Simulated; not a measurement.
## Structures of Ba3Hg: which is lowest?

Plane-wave DFT with scalar-relativistic PAW potentials, cutoff 420 eV, Γ-centred meshes chosen by cell and gap, Gaussian smearing with energies taken to zero width. Every cell was relaxed (cell and atoms) in a run of its own, within the symmetry of its start. Functional: PBE.

Relaxed structures (starts from databases or built by putting these elements on another compound's sites):
A. I4/mmm, 4 atoms in the computed cell, a = 5.462 Å, c = 12.449 Å; sites (symmetry × multiplicity) Ba -4m2 × 4 + 4/mmm × 2, Hg 4/mmm × 2; start: built
B. Fm-3m, 4 atoms in the computed cell, a = 8.864 Å; sites (symmetry × multiplicity) Ba -43m × 8 + m-3m × 4, Hg m-3m × 4; start: built
C. Pm-3m, 4 atoms in the computed cell, a = 5.678 Å; sites (symmetry × multiplicity) Ba 4/mm.m × 3, Hg m-3m × 1; start: built

Problem. Rank them by energy. Could pressure change the order?

Solution.
| structure | group | E − E(lowest) (meV/atom) | V (Å³/atom) | gap on mesh (eV) |
| --- | --- | --- | --- | --- |
| C | Pm-3m | 0.0 | 45.76 | 0.00 |
| A | I4/mmm | 18.5 | 46.42 | 0.00 |
| B | Fm-3m | 34 | 43.53 | 0.00 |

C is lowest, 18 meV/atom under A. B is denser by 2.24 Å³/atom, so pressure favours it: ΔE/ΔV, with ΔE in eV and 1 eV/Å³ = 160.2 GPa, gives about 2.4 GPa for equal enthalpy if both cells were rigid, a rough figure since the two compress differently. Other structures may lie lower than all of these, and vibrations aren't counted.

Spin-orbit coupling is left out, which matters for the bands of heavy elements.

Time and hardware: 3 timed runs behind this (PBE cell relaxation; inputs of 4 atoms) took 34 s to 4 min of wall time each, on one thread of Arm Neoverse V1. Launch command: `dft run input.yaml --threads 1 --pin off --max-ram 2560MiB --backend cpu --events-out ev --progress --plain --runs-dir out`. The hosts were shared with other jobs. The program was a development build.
